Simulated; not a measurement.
Method: DFT PBE, scalar-relativistic, plane waves, PAW. Cutoff 420 eV, Γ-centred meshes of about 0.25 Å⁻¹ or finer for metals and 0.3 Å⁻¹ for insulators (2π included), Gaussian smearing. No spin polarisation.

All energies are static (0 K, no zero-point motion).

Two forms of Zn5Ge2O were relaxed alike.

A.

```yaml
crystal:
  lattice:
    - [3.04828, 0.00000, 0.00000]
    - [-1.52414, 2.63989, 0.00000]
    - [0.00000, 0.00000, 15.31437]
  atoms:
    - { symbol: Zn, position: [0.66667, 0.33333, 0.91590] }
    - { symbol: Zn, position: [0.33333, 0.66667, 0.08410] }
    - { symbol: Zn, position: [0.33333, 0.66667, 0.36838] }
    - { symbol: Zn, position: [0.66667, 0.33333, 0.63162] }
    - { symbol: Zn, position: [0.00000, 0.00000, 0.50000] }
    - { symbol: Ge, position: [0.66667, 0.33333, 0.22399] }
    - { symbol: Ge, position: [0.33333, 0.66667, 0.77601] }
    - { symbol: O, position: [0.00000, 0.00000, 0.00000] }
```

B.

```yaml
crystal:
  lattice:
    - [4.36779, -3.35914, 0.00000]
    - [4.36779, 3.35914, 0.00000]
    - [-1.50979, 0.00000, 4.92384]
  atoms:
    - { symbol: Zn, position: [0.78639, 0.21361, 0.50000] }
    - { symbol: Zn, position: [0.41068, 0.58932, 0.00000] }
    - { symbol: Zn, position: [0.22963, 0.77037, 0.50000] }
    - { symbol: Zn, position: [0.04642, 0.36770, 0.12308] }
    - { symbol: Zn, position: [0.63230, 0.95358, 0.87692] }
    - { symbol: Ge, position: [0.96637, 0.59228, 0.69988] }
    - { symbol: Ge, position: [0.40772, 0.03363, 0.30012] }
    - { symbol: O, position: [0.69949, 0.30051, 0.00000] }
```

Task: Which is lower in energy, and by how much?

Result: A is lower, by 21 meV/atom. A has space group P-3m1 (No. 164), 15.4 Å³/atom and no gap on its mesh; B has space group C2 (No. 5), 18.1 Å³/atom and no gap. Counting Ge or Zn atoms around O (for each partner element, those within 1.25 times its shortest distance or 1.15 times the sum of covalent radii, where it is the nearest in units of that sum or under 1.3), A has O 6 and B has O 3. The denser one is the lower, and pressure would at first widen the difference. In A, Zn on a site of symmetry 3m is surrounded by 3 O at 2.18 Å and 3 Ge at 2.77 Å; Ge has 6 Zn at 2.77–2.83 Å and 6 Ge at 3.05 Å; O has 6 Zn at 2.18 Å; 2 more sites not described. In B, around Zn on a site of symmetry 2 lie 2 Ge at 2.45 Å, 2 O at 2.64 Å and 3 Zn at 2.98–3.04 Å; Ge is surrounded by 5 Zn at 2.45–2.65 Å; around O lie 3 Zn at 1.94–1.97 Å and 2 Zn at 2.64 Å; 3 more sites not described. Both come from trial cells of a structure search.

For metals, differences of a few meV/atom aren't resolved. The zero gap of C2 may come from the functional, which often closes small gaps, or the cell may be a true semimetal. Cells relaxed within their symmetry can be saddle points.

Wall-clock times, where recorded: PBE cell relaxation (2 runs, 8 atoms), 3.9 to 5.7 min each on 1 to 4 threads; PBE phonon run, 6.1 min on 3 threads. They ran on Arm Neoverse V2. Launch command of the longest: `dft run input.yaml --threads 3 --pin off --max-ram 7680MiB --backend cpu --events-out ev --progress --plain --runs-dir out`. This isn't a like-for-like benchmark. The hosts were shared, and the program was a development build.
